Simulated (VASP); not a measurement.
Write the native input for VASP 6.6.1 that does the following.

* Task: single point
* Functional: PBE
* Potentials or basis: VASP PAW PBE potentials, release 64 (Cs_sv, H)
* Cutoff: 520 eV
* k mesh: 4 × 4 × 4
* Occupations: gaussian, width 0.05 eV
* Spin: no spin polarisation
* Dipole correction: no
* Further INCAR settings: ALGO = Normal; EDIFF = 1e-07; NBANDS = 12

The structure of CsH lies in POSCAR:

```
CsH
1.0
    3.8611966061      0.0000000000      0.0000000000
    0.0000000000      3.8611966061      0.0000000000
    0.0000000000      0.0000000000      3.8611966061
Cs H
1 1
Direct
    0.0000000000      0.0000000000      0.0000000000
    0.5000000000      0.5000000000      0.5000000000
```

The cell comes from a database or a generator and needn't be the stable form of this composition.

These files were run (other wordings do the same):

INCAR

```
SYSTEM = CsH
PREC     = Accurate       ! precision mode
ENCUT    = 520            ! plane-wave cutoff, eV
EDIFF    = 1E-7           ! SCF threshold, eV
ISMEAR   = 0              ! smearing method
SIGMA    = 0.05           ! smearing width, eV
LREAL    = .FALSE.        ! projectors in reciprocal space
LASPH    = .TRUE.         ! aspherical terms in the spheres
NELM     = 100            ! most SCF steps
ALGO     = Normal         ! electronic algorithm
ISIF     = 2              ! what is computed and relaxed
LWAVE    = .FALSE.        ! write WAVECAR
LCHARG   = .TRUE.         ! write CHGCAR
GGA      = PE             ! functional
LELF     = .TRUE.         ! ELF
LVHAR    = .TRUE.       
NBANDS   = 12             ! bands
```

KPOINTS

```
Automatic mesh
0
G
  4 4 4
  0 0 0
```

Potentials or basis: VASP PAW PBE potentials, release 64 (Cs_sv, H).

Launch:

```sh
$ cat potpaw_PBE.64/Cs_sv/POTCAR potpaw_PBE.64/H/POTCAR > POTCAR
$ mpirun -np 1 vasp_std > vasp.out
```

Results of the run:

The pressure is 0.0 GPa and the band gap on the k mesh is 2.56 eV, indirect (least direct gap 2.73 eV).

Caveat: spin-orbit coupling is left out, which moves the levels of the heavy elements.

It took 7.7 s on 1 thread of Intel(R) Xeon(R) Platinum 8488C (Sapphire Rapids) (shared host), peak memory 0.16 GiB.
